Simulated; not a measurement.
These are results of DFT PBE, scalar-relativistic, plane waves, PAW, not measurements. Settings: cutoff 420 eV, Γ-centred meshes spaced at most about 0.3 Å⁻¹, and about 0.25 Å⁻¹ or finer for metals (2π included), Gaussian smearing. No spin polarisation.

Temperature and zero-point effects are left out.

Problem. Which of these relaxed structures of GaBiSe₄ is the lowest in energy?
A.

Space group P2/m (No. 10). a = 6.048 Å, b = 3.855 Å, c = 7.194 Å, α = 90.00°, β = 99.60°, γ = 90.00°
| atom | site | symmetry | x | y | z |
| --- | --- | --- | --- | --- | --- |
| Ga | 1h | 2/m | 0.5000 | 0.5000 | 0.5000 |
| Bi | 1a | 2/m | 0.0000 | 0.0000 | 0.0000 |
| Se | 2n | m | 0.6621 | 0.5000 | 0.1189 |
| Se | 2m | m | 0.2337 | 0.0000 | 0.3851 |

B.

Space group P2/c (No. 13). a = 5.587 Å, b = 10.793 Å, c = 6.877 Å, α = 90.00°, β = 103.50°, γ = 90.00°
| atom | site | symmetry | x | y | z |
| --- | --- | --- | --- | --- | --- |
| Ga | 2f | 2 | 0.5000 | 0.2199 | 0.7500 |
| Bi | 2e | 2 | 0.0000 | 0.1763 | 0.2500 |
| Se | 4g | 1 | 0.7970 | 0.3449 | 0.9732 |
| Se | 4g | 1 | 0.6793 | 0.0657 | 0.5486 |

C.

Space group Cmmm (No. 65). a = 5.689 Å, b = 10.268 Å, c = 5.677 Å, α = 90.00°, β = 90.00°, γ = 90.00°
| atom | site | symmetry | x | y | z |
| --- | --- | --- | --- | --- | --- |
| Ga | 2c | mmm | 0.5000 | 0.0000 | 0.5000 |
| Bi | 2a | mmm | 0.0000 | 0.0000 | 0.0000 |
| Se | 4i | m2m | 0.0000 | 0.3820 | 0.0000 |
| Se | 4j | m2m | 0.5000 | 0.3817 | 0.5000 |

Solution. B. The next of these, A, lies 67 meV/atom higher. Counting Se atoms around Bi and Ga (those within 1.25 times the shortest such distance or 1.15 times the sum of covalent radii; a plus sign parts nearer from farther groups; the shortest distance is added where it is long for a bond): B has Ga 4, Bi 2+4; A has Ga 4+2, Bi 6; C has Ga 8 from 3.1 Å, Bi 8. B holds Se–Se pairs (shortest 2.42 Å); A holds Se–Se pairs (shortest 2.38 Å); C holds Se–Se pairs (shortest 2.42 Å). All come from invented guesses.

No dispersion correction is applied, so the spacing and binding between layers, chains or molecules are poorly described (P2/c, Cmmm), and this can change margins and order among such cells. Spin–orbit coupling, which can matter for Bi, is left out. Cells relaxed within their symmetry can be saddle points. Some structure types and database cells were kept out of the candidates from the start, so a known form may be missing.
